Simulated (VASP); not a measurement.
# SrO: surface energy

SrO, slab, 12 atoms in the cell. RPBE; PAW potentials Sr_sv, O (PBE set).

Crystal: SrO, Fm-3m; Vacuum (Å): 12; k-point spacing in the plane (1/Å): 0.35; Face: (1 1 0); Atomic planes: 6; Free planes on each face: all; Starting cell: bulk cell relaxed first with the same functional.

## Input

INCAR.step1:
```
PREC     = Accurate       # precision mode
ENCUT    = 525            # plane-wave cutoff, eV
EDIFF    = 1E-6           # SCF threshold, eV
ISMEAR   = 0              # smearing method
SIGMA    = 0.05           # smearing width, eV
LREAL    = False          # projectors in reciprocal space
LASPH    = True           # aspherical terms in the spheres
ALGO     = Normal         # electronic algorithm
NELM     = 120            # most SCF steps
LWAVE    = False          # write WAVECAR
LCHARG   = False          # write CHGCAR
GGA      = RP             # functional
KPAR     = 4             
```

INCAR.step3, as INCAR.step1 but for:
```
+ LVHAR = True
+ LVACPOTAV = True
+ LDIPOL = True
+ IDIPOL = 3
+ DIPOL = 0.5 0.5 0.5
+ AMIN = 0.01
+ IBRION = 2
+ NSW = 80
+ EDIFFG = -0.005
+ ISIF = 2
```

KPOINTS.step1:
```
Automatic mesh
0
Gamma
  5 4 29
  0 0 0
```

KPOINTS.step2:
```
Automatic mesh
0
Gamma
  5 4 1
  0 0 0
```

POSCAR.step1:
```
SrO
1.0
    3.7235107287      0.0000000000      0.0000000000
    0.0000000000      5.2658393722      0.0000000000
    1.8617553644      2.6329196861      1.8617553644
Sr O
1 1
Direct
    0.0000000000      0.5000000000      0.0000000000
    0.0000000000      0.0000000000      0.0000000000
```

POSCAR.step2:
```
SrO
1.0
    3.7235107287      0.0000000000      0.0000000000
    0.0000000000      5.2658393722      0.0000000000
    0.0000000000      0.0000000000     21.3087768210
Sr O
6 6
Direct
    0.2500000000      0.7500000000      0.2815741162
    0.7500000000      0.2500000000      0.3689444697
    0.2500000000      0.7500000000      0.4563148233
    0.7500000000      0.2500000000      0.5436851767
    0.2500000001      0.7500000000      0.6310555303
    0.7500000001      0.2500000000      0.7184258838
    0.2500000000      0.2500000000      0.2815741162
    0.7500000000      0.7500000000      0.3689444697
    0.2500000000      0.2500000000      0.4563148233
    0.7500000000      0.7500000000      0.5436851767
    0.2500000001      0.2500000000      0.6310555303
    0.7500000001      0.7500000000      0.7184258838
```

Commands (each step's output is kept before the next begins):
```
cat potpaw_PBE.64/Sr_sv/POTCAR potpaw_PBE.64/O/POTCAR > POTCAR
cp INCAR.step1 INCAR
cp KPOINTS.step1 KPOINTS
cp POSCAR.step1 POSCAR
mpirun -np 4 vasp_std > vasp.out
rm WAVECAR CHG
cp KPOINTS.step2 KPOINTS
cp POSCAR.step2 POSCAR
mpirun -np 4 vasp_std > vasp.out
rm WAVECAR CHG
cp INCAR.step3 INCAR
mpirun -np 4 vasp_std > vasp.out
```

## Result

- Surface energy (J/m²): 0.98
- Surface energy, atoms not relaxed (J/m²): 1.20

Ionisation potential: 3.06 eV on both faces.

Electron affinity: 1.41 eV on both faces.

Spacings from the top against the bulk: -15.7 %, +12.0 %, -8.4 %.

Limits: The face is cut as in the bulk; no reconstruction is tried; band edges are those on the mesh, and even and odd meshes hold different points.

VASP 6.6.1 took 1062 s on 4 cores (Intel Xeon 6975P-C (Granite Rapids)), a shared host.
